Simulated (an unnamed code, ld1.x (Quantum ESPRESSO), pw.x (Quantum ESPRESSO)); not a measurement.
**What a changed setting does to a pw.x run (sc N)**

Potential: norm-conserving Troullier–Martins (Kleinman–Bylander form), ld1.x (Quantum ESPRESSO) 7.5, PBE; core [He], reference 2s2 2p3; waves: 2p (bound): rc 1.50 bohr; 3d channel at 0.3 Ry: rc 1.30 bohr; 2s (bound): rc 1.00 bohr; local part: the s channel; core correction: a·sin(br)/r model core inside 1.18 bohr.

The reference run (k-mesh 17³, cutoffs 170/680 Ry, Fermi–Dirac 0.01 Ry, mixing_beta 0.4, conv_thr 1e-9, no spin) gives -4.13 GPa at 6.670 Å³/atom, where all-electron LAPW gives -4.61 GPa. This run, with its own iteration cap, changes k-mesh points per axis to 1, a wrong or extreme entry chosen on purpose.

```
&control
  calculation='scf', prefix='x', pseudo_dir='./', outdir='./tmp', tstress=.true., disk_io='none'
/
&system
  ibrav=0, nat=1, ntyp=1, ecutwfc=170, ecutrho=680, nbnd=9,
  occupations='smearing', smearing='fd', degauss=0.01
/
&electrons
  conv_thr=1e-09, mixing_beta=0.4, electron_maxstep=70
/
ATOMIC_SPECIES
N 1.0 N.UPF
CELL_PARAMETERS angstrom
  1.88238568 0.00000000 0.00000000
  0.00000000 1.88238568 0.00000000
  0.00000000 0.00000000 1.88238568
ATOMIC_POSITIONS crystal
N 0.0000 0.0000 0.0000
K_POINTS automatic
1 1 1 0 0 0
```

```bash
pw.x < N.scf.in > N.scf.out
```

Problem. How does the run end?

Solution. It converges in 7 iterations; the free energy moves by +10.28 eV/atom and the pressure by +249.34 GPa. The result is not a property of the crystal.

```
Message from routine setup:
     using ibrav=0 with symmetry is DISCOURAGED, use correct ibrav instead
     lattice parameter (alat)  =       3.5572  a.u.
     unit-cell volume          =      45.0114 (a.u.)^3
     number of electrons       =         5.00
     number of Kohn-Sham states=            9
     kinetic-energy cutoff     =     170.0000  Ry
     charge density cutoff     =     680.0000  Ry
     scf convergence threshold =      1.0E-09
     Exchange-correlation= PBE
     number of k points=     1  Fermi-Dirac smearing, width (Ry)=  0.0100
     iteration #  1     ecut=   170.00 Ry     beta= 0.40
     total energy              =     -18.86620520 Ry
     estimated scf accuracy    <       0.07364135 Ry
     iteration #  2     ecut=   170.00 Ry     beta= 0.40
     total energy              =     -18.86364716 Ry
     estimated scf accuracy    <       0.01631288 Ry
     iteration #  3     ecut=   170.00 Ry     beta= 0.40
     total energy              =     -18.86598177 Ry
     estimated scf accuracy    <       0.00021049 Ry
     iteration #  4     ecut=   170.00 Ry     beta= 0.40
     total energy              =     -18.86600574 Ry
     estimated scf accuracy    <       0.00000063 Ry
     iteration #  5     ecut=   170.00 Ry     beta= 0.40
     total energy              =     -18.86600598 Ry
     estimated scf accuracy    <       0.00000006 Ry
     iteration #  6     ecut=   170.00 Ry     beta= 0.40
     total energy              =     -18.86600598 Ry
     estimated scf accuracy    <       0.00000002 Ry
     iteration #  7     ecut=   170.00 Ry     beta= 0.40
     the Fermi energy is    15.8522 ev
!    total energy              =     -18.86600599 Ry
     estimated scf accuracy    <          2.7E-12 Ry
     smearing contrib. (-TS)   =      -0.04158883 Ry
     The total energy is F=E-TS. E is the sum of the following terms:
     one-electron contribution =       3.84856458 Ry
     hartree contribution      =       2.27013706 Ry
     xc contribution           =      -5.00255637 Ry
     ewald contribution        =     -19.94056243 Ry
     convergence has been achieved in   7 iterations
          total   stress  (Ry/bohr**3)                   (kbar)     P=     2452.17
     Message from routine punch:
     Nothing written, as per user request (disk_io='none')
```

The run took about 0.4 s on one core of a shared host (Neoverse-V2, 96 threads, 742 GiB, load 63).
